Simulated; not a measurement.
Method: DFT PBE, scalar-relativistic, plane waves, PAW. All cells share a 420 eV cutoff and Γ-centred k meshes spaced at most about 0.3 Å⁻¹ (about 0.25 or finer for metals, 2π included). No spin polarisation.

All energies are static (0 K, no zero-point motion).

Two forms of Ba3InBP2 were relaxed alike.

1.

```
Ba In B P
1.0
     4.49237    2.59367    3.99337
    -4.49237    2.59367    3.99337
     0.00000   -5.18735    3.99337
Ba In B P
3 1 1 2
Direct
  0.00000 0.00000 0.50000
  0.50000 0.00000 0.00000
  0.00000 0.50000 0.00000
  0.00000 0.00000 0.00000
  0.50000 0.50000 0.50000
  0.34988 0.34988 0.34988
  0.65012 0.65012 0.65012
```

2.

```
Ba In B P
1.0
     4.20262    2.42638    4.19264
    -4.20262    2.42638    4.19264
     0.00000   -4.85277    4.19264
Ba In B P
3 1 1 2
Direct
  0.14236 0.85764 0.50000
  0.50000 0.14236 0.85764
  0.85764 0.50000 0.14236
  0.00000 0.00000 0.00000
  0.50000 0.50000 0.50000
  0.64157 0.64157 0.64157
  0.35843 0.35843 0.35843
```

Problem. Which would you expect to be lower, and how large is the difference?

Solution. Cell 2 is lower, by 197 meV/atom. Cell 1 has space group R-3m (No. 166), 39.9 Å³/atom and no gap on its mesh; cell 2 has space group R32 (No. 155), 36.6 Å³/atom and no gap. Counting B, Ba or In atoms around P (for each partner element, those within 1.25 times its shortest distance or 1.15 times the sum of covalent radii, where it is the nearest in units of that sum or under 1.3; a plus sign parts groups by distance over the sum of covalent radii), cell 1 has P 4 and cell 2 has P 1+6. The denser one is the lower, and pressure would at first widen the difference. In cell 1, Ba has 2 In at 3.27 Å and 2 P at 3.40 Å; In has 6 Ba at 3.27 Å; B is surrounded by 2 P at 1.80 Å; around P lie 1 B at 1.80 Å and 3 Ba at 3.40 Å. In cell 2, Ba is surrounded by 1 B at 3.01 Å, 2 In at 3.42 Å and 4 P at 3.49–3.62 Å; around In lie 6 Ba at 3.42 Å; B has 2 P at 1.78 Å and 3 Ba at 3.01 Å; P has 1 B at 1.78 Å, 6 Ba at 3.49–3.62 Å and 1 P at 3.56 Å. Both come from invented guesses.

Cells relaxed within their symmetry can be saddle points.
